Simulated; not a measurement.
TiMnO3 single point

Input file of the program:

```yaml
crystal:
  lattice:
    - [2.19194763, -1.61604653, -4.02717093]
    - [0.0, 2.72327525, -4.02717093]
    - [3.19922754, 1.61604653, 4.02717093]
  atoms:
    - { symbol: Mn, position: [0.342, 0.342, 0.026] }
    - { symbol: Mn, position: [0.658, 0.658, 0.974] }
    - { symbol: Ti, position: [0.156, 0.156, 0.468] }
    - { symbol: Ti, position: [0.844, 0.844, 0.532] }
    - { symbol: O, position: [0.54, 0.97, 0.77] }
    - { symbol: O, position: [0.26, 0.54, 0.77] }
    - { symbol: O, position: [0.97, 0.26, 0.77] }
    - { symbol: O, position: [0.46, 0.03, 0.23] }
    - { symbol: O, position: [0.74, 0.46, 0.23] }
    - { symbol: O, position: [0.03, 0.74, 0.23] }
  symmetry: { tolerance: 0.0003 }
kpoints:
  mp_grid: { grid: [6, 6, 6], shift: [0, 0, 0] }
  band_path:
    path:
      - [0.0, 0.0, 0.0]
      - [0.0, 0.0, -0.5]
      - [0.27135946, -0.27135946, -0.5]
      - [0.45728107, -0.27135946, -0.22864054]
      - [0.0, -0.5, 0.0]
      - [0.0, 0.0, 0.0]
      - [0.36432027, -0.36432027, 0.0]
      - [0.36432027, -0.27135946, -0.36432027]
      - [0.5, 0.0, -0.5]
      - [0.0, 0.0, 0.0]
    npoints: 6
magnetization:
  spin_polarized: false
scf:
  occupations: { method: gaussian, width: 0.1635 }
  lower_state_search: "off"
  max_iter: 200
hamiltonian:
  pseudopotentials: { kind: paw }
  xc: r2scan
basis:
  ecutwfc: 500
  fft_grid_basis: typed
output:
  forces: true
  stress: true
  eigenvalues: true
  bader: true
  populations: true
  elf: true
  write_potential: true
  volumetric_format: npy
  dos:
    e_range: [-12, 8]
    de: 0.05
    projected: { site_lists: { Mn: [Mn], O: [O], Ti: [Ti] } }
checkpoint:
  read: saved_state
```

The run starts from an earlier solution of this cell. 

Excerpt of what it printed:

```
SCF iter   1: F=-16234.1279 eV  Δρ=5.08e-3  dr2=2.83e-3  dr2_τ=3.56e-3
SCF iter   2: F=-16234.1292 eV  Δρ=1.05e-3  dr2=5.91e-4  dr2_τ=4.80e-5
SCF iter   3: F=-16234.1295 eV  Δρ=7.43e-4  dr2=1.74e-4  dr2_τ=9.62e-6
SCF iter   4: F=-16234.1296 eV  Δρ=1.28e-4  dr2=1.46e-5  dr2_τ=1.62e-6
SCF iter   5: F=-16234.1296 eV  Δρ=3.73e-5  dr2=6.81e-7  dr2_τ=2.16e-7
SCF iter   6: F=-16234.1296 eV  Δρ=1.53e-5  dr2=6.01e-8  dr2_τ=1.20e-8
Free energy (F): -16234.1296 eV
Harris-Foulkes:  -16234.1296 eV  (|F-HF|=3.48e-8)
Internal energy: -16233.9845 eV  (E = F + TS)
E sigma→0 (E₀):  -16234.0571 eV
Entropy (-TS):   -0.1451 eV (-14.507 meV/atom)
Fermi energy:    13.9692 eV
--- Forces (eV/Å), atoms counted from 1 ---
  atom   1  Mn     1.1918     0.6020     0.4071
  atom   2  Mn    -1.1918    -0.6020    -0.4071
  atom   3  Ti    -1.3015    -0.6574    -0.4446
  atom   4  Ti     1.3015     0.6574     0.4446
  atom   5  O     -0.0695    -3.2377    -1.1823
  atom   6  O     -1.8949     1.3107    -2.5645
  atom   7  O     -2.6473    -0.4025     2.1715
  atom   8  O      0.0695     3.2377     1.1823
  atom   9  O      1.8949    -1.3107     2.5645
  atom  10  O      2.6473     0.4025    -2.1715
--- Stress (GPa, compression-positive) ---
        9.5759      -4.1648      -2.8164
       -4.1648      15.7170      -1.4226
       -2.8163      -1.4227      16.8588
  P = ⅓ Tr σ = 14.0506 GPa (140.506 kbar)
--- Löwdin populations: 10 sites ---
  site symbol       q [e]
     0     Mn     13.9901
     1     Mn     13.9901
     2     Ti     10.7697
     3     Ti     10.7697
     4      O      6.6950
     5      O      6.6950
     6      O      6.6950
     7      O      6.6950
     8      O      6.6950
     9      O      6.6950
  spilling = 0.0034 (of n_electrons = 90.0000)
```

Total energies depend on the potentials used, so only differences within one code and one set of settings carry meaning.

Origin: a known structure type with other elements, at an estimated volume, so it need not be a known compound. Caveats: no spin polarisation, so a magnetic state may lie lower; atoms or cell far from equilibrium; wide smearing.

The run behind this (10 atoms in its input) took 2.3 min (wall time) on one thread (processor not recorded). The program was a development build.
